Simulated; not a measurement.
# Notes on PbSe

```
Se Pb
1.0
     6.05008    0.00000    0.00000
     0.10567    4.32208    0.00000
     0.00000    0.00000   19.61298
Se Pb
4 4
Direct
  0.71381 0.19816 0.06630
  0.19800 0.74730 0.17330
  0.78615 0.14500 0.24714
  0.14806 0.78888 0.37533
  0.28930 0.23530 0.05205
  0.74892 0.79690 0.17357
  0.12593 0.36298 0.28306
  0.76687 0.79155 0.36146
```

Single point with r2SCAN, no spin polarisation. Cutoff 500 eV, PAW datasets, 3×4×1 (shifted by 0.5, 0.5, 0 steps) k mesh, fermi-dirac filling (width 0.1 eV).

Describe some of the short contacts.

Se–Pb at 2.10 Å: least valence density 1.06 e/Å³ and ELF 0.48 there. Both are smooth PAW fields, read partly inside the augmentation spheres.

Which orbitals make up the band edges?

Within 0.7 eV of the edges, the states project mainly on Se p (55 %), Pb p (24 %) and Pb s (17 %) below the gap and on Pb p (68 %) and Se p (21 %) above it.

Is it stable against the elements?

0.44 eV an atom against the elements' usual phases (free molecules for gases, crystals otherwise, with no correction for O₂ or N₂), so at this geometry it isn't bound against them. Relaxing would lower it.

Metal or insulator? Give the gap.

The gap on the k mesh is 0.82 eV; the mesh may miss the band edges, so the true gap of this level can be smaller.

Where is the largest force?

The largest is on Pb6: 13.77 eV/Å, components (-2.65, -9.43, -9.67). It makes 176° with the line to a nearest neighbour, Se3 at 2.10 Å, pointing away from it.

Origin: a slab in vacuum, so it need not be a known compound. Caveats: the exchange-correlation potential is rough where the density is thin; an odd or shifted mesh can miss the band edges, so this level's true gap may be smaller; no spin-orbit coupling, which can shift this gap by tenths of an eV; atoms or cell far from equilibrium; stress is the mean over slab and vacuum.

The run behind this (8 atoms in its input) took 63 s on 2 threads (processor not recorded). The program was a development build.
